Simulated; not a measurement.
As: pressure and energy change per atom against volume scale

Results calculated with an electronic-structure code, not measured. Plane-wave DFT, scalar-relativistic PAW made under PBE with cores redone for the functional, no dispersion; the given relaxed cell is scaled uniformly, energy at zero smearing counts from the unscaled cell, pressure at the given Fermi-Dirac smearing is positive in compression.

The cell before it is scaled or strained (space group Pm-3m, No. 221):
```
cell vectors (Å)
   2.7480     0.0000     0.0000
   0.0000     2.7480     0.0000
   0.0000     0.0000     2.7480
atoms (fractions of the cell vectors)
As  0.00000  0.00000  0.00000
```

Settings of every row: spin polarised no; functional revPBE; wave cutoff 420 eV; smearing width 0.1 eV; k mesh 13x13x13.

Atom starting moment: 0 on all atoms.

Limits: the cell comes from a prototype or a list of computed structures and needn't be the stable phase.

| row | volume scale | V (Å³/atom) | pressure (GPa) | energy change per atom (meV) |
| --- | --- | --- | --- | --- |
| 1 | 0.88 | 18.261 | 12.45 | 82.24 |
| 2 | 0.92 | 19.091 | 7.2 | 31.95 |
| 3 | 0.96 | 19.921 | 3 | 6.2 |
| 4 | 1.04 | 21.582 | ? | ? |
| 5 | 1.08 | 22.412 | -5.14 | 31.01 |
| 6 | 1.12 | 23.242 | -6.86 | 62.67 |

Question: what pressure and energy change per atom should row 4 give?

Worked fit of pressure. Take u = (V_r/V)^(2/3) − 1 with V_r = 19.921 Å³ an atom, which is twice the finite (Eulerian) strain; such expansions in the strain, on which the Birch-Murnaghan equation of state is built, carry the rest volume and the bulk modulus. The shown rows have u = 0.05972, 0.02878, 0, -0.07554, -0.09768. Least squares give pressure = 3.011 + 136.05 × u + 362.4 × u² GPa; a straight line predicts inner rows, each left out in turn, worse (root mean square 0.96 against 0.064 GPa). The rows lie off it by 0.02, -0.03, -0.01, 0.06, -0.04 (root mean square 0.036 GPa). The pressure vanishes at u = -0.0236, or V = 20.65 Å³ an atom, and there the bulk modulus at fixed shape and fractions is B = −V dP/dV = (2/3)(1 + u) dP/du = 77.4 GPa. The withheld row has u = -0.05199, so the fit gives 3.011 + 136.05 × (-0.05199) + 362.4 × (-0.05199)² = -3.08 GPa.

The calculation gave -3.01 GPa. The fit lies 0.07 GPa (2.3 % of the value, 0.36 % of the column's range) below it; its largest miss of a shown row is 0.06 GPa.

Worked fit of energy change per atom. Take u = (V_r/V)^(2/3) − 1 with V_r = 19.921 Å³ an atom, which is twice the finite (Eulerian) strain; such expansions in the strain, on which the Birch-Murnaghan equation of state is built, carry the rest volume and the bulk modulus. The shown rows have u = 0.05972, 0.02878, 0, -0.07554, -0.09768. Least squares give energy change per atom = 6.236 + 566.88 × u + 11755.9 × u² meV; a straight line predicts inner rows, each left out in turn, worse (root mean square 31 against 0.59 meV). The rows lie off it by 0.22, -0.34, -0.04, 0.51, -0.36 (root mean square 0.33 meV). The withheld row has u = -0.05199, so the fit gives 6.236 + 566.88 × (-0.05199) + 11755.9 × (-0.05199)² = 8.54 meV.

The calculation gave 9.31 meV. The fit lies 0.77 meV (8.3 % of the value, 1 % of the column's range) below it; its largest miss of a shown row is 0.51 meV.

Timing: 7 timed runs behind this (revPBE equation of state) needed 0.42 to 0.59 s of wall time each (median 0.54 s), on 2 threads (processor not recorded). The program was a development build.
